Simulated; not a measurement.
The elements of this relaxed trial crystal are hidden behind letters.

```
lattice vectors (Å)
   0.0000    2.3543    2.3543
   2.3543    0.0000    2.3543
   2.3543    2.3543    0.0000
fractional positions
X 0.5000 0.5000 0.5000
Z 0.0000 0.0000 0.0000
```

Computed with an electronic-structure code, DFT PBE, scalar-relativistic, plane waves, PAW. Plane waves to 420 eV, a 16×16×16 mesh through Γ for the 2-atom cell and 0.10 eV Gaussian smearing; no spin polarisation.

| Quantity | Value |
| --- | --- |
| Space group | Fm-3m (No. 225) |
| Conventional cell | a = 4.709 Å |
| Volume per atom | 13.05 Å³ |
| Density | 6.57 g/cm³ |
| Formation energy | −0.86 eV/atom |
| Gap on the 16×16×16 mesh of the 2-atom cell | 0 eV (a metal) |

Energies are uncorrected and count from the elements' standard states at the same level.

Question: X is a d-block element of period 5 and Z is a p-block element of period 2. Which elements are they?

Answer: X = Zr, Z = C, so the formula is ZrC, here in the rock salt type. Density times volume gives a mean mass of 6.57 × 13.05/1.6605 = 51.6 u per atom, and this set has 51.6 u. Zr has 6 C at 2.35 Å; C has 6 Zr at 2.35 Å. Other sets within the hints have nearly the same mass, so mass alone doesn't settle it; this one was computed.

A later test with randomly moved atoms came back to the same energy, though modes that don't fit the test's cell weren't probed.

Wall time of the runs, where recorded: PBE single point (2 atoms), 1.8 s; PBE cell relaxation (2 runs, 2 to 8 atoms), 14 to 41 s each. They ran on one thread of Arm Neoverse V1. The times give a sense of scale, and aren't a controlled comparison. The hosts were shared, so the times are rough. The program was a development build.
